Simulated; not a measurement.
# AcS (WC-type structure)

Computed with an electronic-structure code (plane waves, PAW, 600 eV cutoff): PBE, scalar-relativistic, no spin polarisation, 10×10×8 k-mesh, Gaussian smearing of 0.05 eV; PAW files: the program's generated set soft_2.

```xyz
2
Lattice="4.0967 0.0000 0.0000 -2.0483 3.5478 0.0000 0.0000 0.0000 3.9897" Properties=species:S:1:pos:R:3 pbc="T T T"
Ac    0.0000    0.0000    0.0000
S     2.0483    1.1826    1.9948
```

The structure was built from a prototype; whether the compound forms in it isn't claimed.

The geometry was relaxed with PBE and stays fixed; the gap of the first row includes a band path, the others are on their meshes. A negative pressure means that the level wants a smaller cell.

```csv
level,k-mesh,gap (eV),P (GPa),f electrons (Löwdin),rough cost (core-min)
PBE,10×10×8,metal,0.0,0.45,–
LDA,10×10×8,metal,-4.2,0.46,0.5
r²SCAN,10×10×8,metal,0.3,0.45,0.9
PBEsol,10×10×8,metal,-2.8,0.46,0.6
```

Question: And under PBE with spin–orbit coupling (10×10×8): gap, pressure?

Answer: Gap zero (metallic), pressure -0.2 GPa; cost of the order of 2.4 core-minutes.

**Why the levels differ.**

To first order a pressure P at this geometry moves the equilibrium volume by ΔV/V ≈ P/B0, with B0 = 61 GPa from PBE's equation of state: PBE with spin–orbit coupling −0.22/61.2 = −0.4 %, about 28.9 Å³/atom; r²SCAN 0.33/61.2 = +0.5 %, about 29.2 Å³/atom; PBEsol −2.81/61.2 = −4.6 %, about 27.7 Å³/atom; LDA −4.18/61.2 = −6.8 %, about 27.0 Å³/atom (from 28.99). These are estimates, not relaxations, and those over 6 % overshoot where the cell shrinks, since it stiffens.

The pressures rise from LDA over PBEsol to PBE. The gradient terms favour an uneven density and so weaken the binding; PBEsol's are smaller than PBE's, and LDA has none.

The cell is a metal with an odd number of electrons, and spin polarisation wasn't tried.

Pressures are a third of the stress tensor's trace; costs are rough, on shared cores.
